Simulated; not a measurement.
## Energy ranking of Nb₃GaSe₂ structures

Level of theory: DFT PBE, scalar-relativistic, plane waves, PAW. Settings: cutoff 420 eV, Γ-centred meshes spaced at most about 0.3 Å⁻¹, and about 0.25 Å⁻¹ or finer for metals (2π included), Gaussian smearing. No spin polarisation.

The zero of energy is the elements' standard structures at the same level; no fitted shifts are applied.

All energies are static (0 K, no zero-point motion). Larger cells and other orderings weren't all tried, so the list isn't exhaustive. The reference form of Se is held partly by dispersion forces, which this level lacks.

Invented guesses were relaxed alike, and ends that match in structure were merged. ΔE counts from the first row. Coordination counts Se atoms around Ga and Nb (those within 1.25 times the shortest such distance or 1.15 times the sum of covalent radii, 1.27 where that leaves under three; a plus sign parts nearer from farther groups; the shortest distance is added where it exceeds 1.18 times the sum of covalent radii; a slash parts the counts of unlike sites). The ends were matched against large subsets of the Crystallography Open Database and the Materials Project, so a missing match doesn't prove that a structure is unreported.

```csv
#,reached from,type and space group,atoms,Å³/atom,coordination,ΔE (meV/atom),gap on mesh (eV),in databases
1,Er2Mg3Ru type (P4/mmm),P4/mmm (No. 123),6,19.5,"Nb 2/4, Ga 8 from 3.3 Å",0,0.00,no match
2,Al3Ni2Pt type (P4/mmm),P4/mmm (No. 123),6,16.9,"Nb 4/8, Ga 2 from 3.4 Å",120,0.00,no match
3,random cell,P4/mmm (No. 123),6,23.7,"Nb 2/4+8 from 3.6 Å, Ga 4+8 from 3.6 Å",1171,0.00,no match
4,Ag3AuS2 type (R-3m),R-3m (No. 166),6,26.0,"Nb 2, Ga 2",1672,0.00,no match
```

The lowest: Space group P4/mmm (No. 123), tetragonal, a = 3.416 Å, c = 10.013 Å. Nb on a site of symmetry 4mm is surrounded by 4 Se at 2.70 Å, 4 Nb at 2.90 Å, 1 Nb at 3.20 Å, 1 Ga at 3.41 Å and 4 Nb at 3.42 Å; Nb on a site of symmetry 4/mmm is surrounded by 2 Se at 2.81 Å, 8 Nb at 2.90 Å and 4 Nb at 3.42 Å; around Ga lie 8 Se at 3.27 Å, 2 Nb at 3.41 Å and 4 Ga at 3.42 Å; around Se lie 5 Nb at 2.70–2.81 Å, 4 Ga at 3.27 Å and 4 Se at 3.42 Å. Its energy over the elements is −0.40 eV/atom. Whether it is stable depends on the other phases of the system, which aren't compared here. An observed structure of this formula, if there is one, may be missing.

```
CELL_PARAMETERS angstrom
3.41591 0.00000 0.00000
0.00000 3.41591 0.00000
0.00000 0.00000 10.01298
ATOMIC_POSITIONS crystal
Nb 0.00000 0.00000 0.65965
Nb 0.00000 0.00000 0.34035
Nb 0.50000 0.50000 0.50000
Ga 0.00000 0.00000 0.00000
Se 0.50000 0.50000 0.78055
Se 0.50000 0.50000 0.21945
```

The second: Space group P4/mmm (No. 123), tetragonal, a = 3.174 Å, c = 10.039 Å. Nb on a site of symmetry 4mm has 4 Se at 2.81 Å, 4 Ga at 2.81 Å and 6 Nb at 3.17–3.37 Å; Nb on a site of symmetry 4/mmm is surrounded by 8 Se at 2.79 Å and 6 Nb at 3.17–3.33 Å; Ga has 8 Nb at 2.81 Å, 4 Ga at 3.17 Å and 2 Se at 3.37 Å; around Se lie 8 Nb at 2.79–2.81 Å, 5 Se at 3.17–3.30 Å and 1 Ga at 3.37 Å. Counting Se atoms around Ga and Nb, the first has Nb 2/4, Ga 8 from 3.3 Å and the second has Nb 4/8, Ga 2 from 3.4 Å. Cells relaxed within their symmetry can be saddle points. Some candidate types were left out of the draw beforehand, so a known form may be missing.
